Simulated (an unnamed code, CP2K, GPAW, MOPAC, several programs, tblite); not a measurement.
# What each method gives for TlI (zincblende)

TlI built on the zincblende prototype, relaxed with r2SCAN in the unnamed code, was computed with several methods. Space group F-43m (No. 216), cubic; conventional cell a = 7.887 Å, 61.32 Å³ an atom. Tl is surrounded by 4 I at 3.42 Å; I is surrounded by 4 Tl at 3.42 Å. All values are calculated for a non-magnetic cell, which may be hypothetical.

```yaml
crystal:
  lattice:
    - [0.00000, 3.94330, 3.94330]
    - [3.94330, 0.00000, 3.94330]
    - [3.94330, 3.94330, 0.00000]
  atoms:
    - { symbol: Tl, position: [0.00000, 0.00000, 0.00000] }
    - { symbol: I, position: [0.25000, 0.25000, 0.25000] }
```

Gaps and times are for a single point on this cell; volume and bulk modulus come from each method's own relaxation or energy curve at fixed shape. Times are rough, from shared hosts (Arm Neoverse V1), and each method has its own mesh and cell size. PM6 (MOPAC), PM7 (MOPAC), GFN1-xTB (tblite), GFN2-xTB (tblite) treat a cluster of cells at its zone centre, which samples few k points: where these miss a band edge, the gap comes out too large for that reason alone. Gaps from k meshes are read at a limited set of points (mesh, symmetry points, PBE's band edges), so each method's own least gap may be somewhat smaller. xTB and the PM methods were fitted mostly to molecules, and can miss a solid's gap by electronvolts. Minimal bases can be far off for gaps. GLLB-SC's gap includes the derivative discontinuity. d marks a direct gap, i an indirect one (no mark: not told apart), a dash a value that wasn't computed or didn't pass its checks.

| method | kind | gap (eV) | own volume (Å³/atom) | bulk modulus (GPa) | atoms computed | processor time |
| --- | --- | --- | --- | --- | --- | --- |
| PM7 (MOPAC) | semi-empirical | 7.80 | – | – | 8 | – |
| GFN1-xTB (tblite) | tight binding | 2.95 | – | – | 8 | – |
| GFN2-xTB (tblite) | tight binding | 6.51 | – | – | 8 | – |
| light PBE (260 eV and a coarse mesh) | light plane-wave | 2.66 i | – | – | 2 | 1.1 s |
| PM6 (MOPAC) | semi-empirical | 6.94 | – | – | 8 | – |
| PBE/single zeta (GPAW) | small basis | 2.67 i | – | – | 2 | – |
| PBE | semilocal | 2.63 i | 62.49 | 9 | 2 | 5 s |
| PBE/SZV (CP2K) | small basis | 2.71 i | 65.12 | 12 | 2 | – |
| r2SCAN | semilocal | 2.95 i | 61.32 | 10 | 2 | 11 s |
| PBE/DZVP (CP2K) | small basis | 2.62 i | 63.56 | 9 | 2 | – |
| GLLB-SC (GPAW) | model potential | 4.81 | – | – | 2 | – |

Against r2SCAN (2.95 eV) and with closed or daggered gaps left aside, the nearest gap at the points sampled is that of GFN1-xTB (tblite) (0.00 eV) and the farthest that of PM7 (MOPAC) (+4.85 eV). r2SCAN is only a yardstick of convenience: semilocal gaps usually lie below measured ones, which GLLB-SC and hybrids aim to mend.

Volumes against r2SCAN's: PBE +1.9 %, PBE/SZV (CP2K) +6.2 %, PBE/DZVP (CP2K) +3.7 %.

Spin-orbit coupling is left out; in compounds of Pb, Bi, Tl or Hg it can lower a gap by up to about 1 eV, split its edges or invert the bands.
